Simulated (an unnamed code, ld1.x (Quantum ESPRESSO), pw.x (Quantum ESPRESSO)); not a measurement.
**pw.x on bcc Cs: one setting changed**

Potential: ultrasoft, ld1.x (Quantum ESPRESSO) 7.5, PBE; core [Kr] 4d10, reference 5s2 5p6 5d0 6s1 6p0; waves: 5s (bound): rcut 2.60, rcutus 3.35 bohr; 6s (bound): rcut 2.60, rcutus 3.35 bohr; 5p (bound): rcut 2.75, rcutus 2.85 bohr; 6p (bound, empty): rcut 2.75, rcutus 2.85 bohr; 5d (bound, empty): rcut 3.90, rcutus 4.75 bohr; 5d channel at 0.6 Ry: rcut 3.90, rcutus 4.75 bohr; local part: all-electron potential smoothed inside 4.50 bohr (lloc = -1); core correction: a·sin(br)/r model core inside 1.85 bohr; augmentation: PSQ, inside the norm-conserving radii.

The reference run (k-mesh 8³, cutoffs 40/320 Ry, Fermi–Dirac 0.01 Ry, mixing_beta 0.4, conv_thr 1e-9, no spin) gives 0.00 GPa at 117.154 Å³/atom, where all-electron LAPW gives -0.00 GPa. This run, with its own iteration cap, changes electron_maxstep to 6, a wrong or extreme entry chosen on purpose.

```
&control
  calculation='scf', prefix='x', pseudo_dir='./', outdir='./tmp', tstress=.true., disk_io='none'
/
&system
  ibrav=0, nat=1, ntyp=1, ecutwfc=40, ecutrho=320, nbnd=12,
  occupations='smearing', smearing='fd', degauss=0.01
/
&electrons
  conv_thr=1e-09, mixing_beta=0.4, electron_maxstep=6
/
ATOMIC_SPECIES
Cs 1.0 Cs.UPF
CELL_PARAMETERS angstrom
  -3.08247131 3.08247131 3.08247131
  3.08247131 -3.08247131 3.08247131
  3.08247131 3.08247131 -3.08247131
ATOMIC_POSITIONS crystal
Cs 0.0000 0.0000 0.0000
K_POINTS automatic
8 8 8 0 0 0
```

```bash
pw.x < Cs.scf.in > Cs.scf.out
```

Problem. How does the run end?

Solution. It does not reach self-consistency within its iteration cap.

```
Message from routine setup:
     using ibrav=0 with symmetry is DISCOURAGED, use correct ibrav instead
     lattice parameter (alat)  =      10.0892  a.u.
     unit-cell volume          =     790.5944 (a.u.)^3
     number of electrons       =         9.00
     number of Kohn-Sham states=           12
     kinetic-energy cutoff     =      40.0000  Ry
     charge density cutoff     =     320.0000  Ry
     scf convergence threshold =      1.0E-09
     Exchange-correlation= PBE
     number of k points=    29  Fermi-Dirac smearing, width (Ry)=  0.0100
     iteration #  1     ecut=    40.00 Ry     beta= 0.40
     c_bands:  1 eigenvalues not converged
     total energy              =     -41.75859669 Ry
     estimated scf accuracy    <       0.00170735 Ry
     iteration #  2     ecut=    40.00 Ry     beta= 0.40
     total energy              =     -41.75860303 Ry
     estimated scf accuracy    <       0.00035717 Ry
     iteration #  3     ecut=    40.00 Ry     beta= 0.40
     total energy              =     -41.75871913 Ry
     estimated scf accuracy    <       0.00002686 Ry
     iteration #  4     ecut=    40.00 Ry     beta= 0.40
     total energy              =     -41.75872120 Ry
     estimated scf accuracy    <       0.00000417 Ry
     iteration #  5     ecut=    40.00 Ry     beta= 0.40
     total energy              =     -41.75872259 Ry
     estimated scf accuracy    <          8.9E-09 Ry
     iteration #  6     ecut=    40.00 Ry     beta= 0.40
     total energy              =     -41.75872274 Ry
     estimated scf accuracy    <          2.9E-09 Ry
     convergence NOT achieved after   6 iterations: stopping
     Message from routine punch:
     Nothing written, as per user request (disk_io='none')
```

The run took about 23 s on one core of a shared host (Neoverse-V1, 32 threads, 247 GiB, load 16).
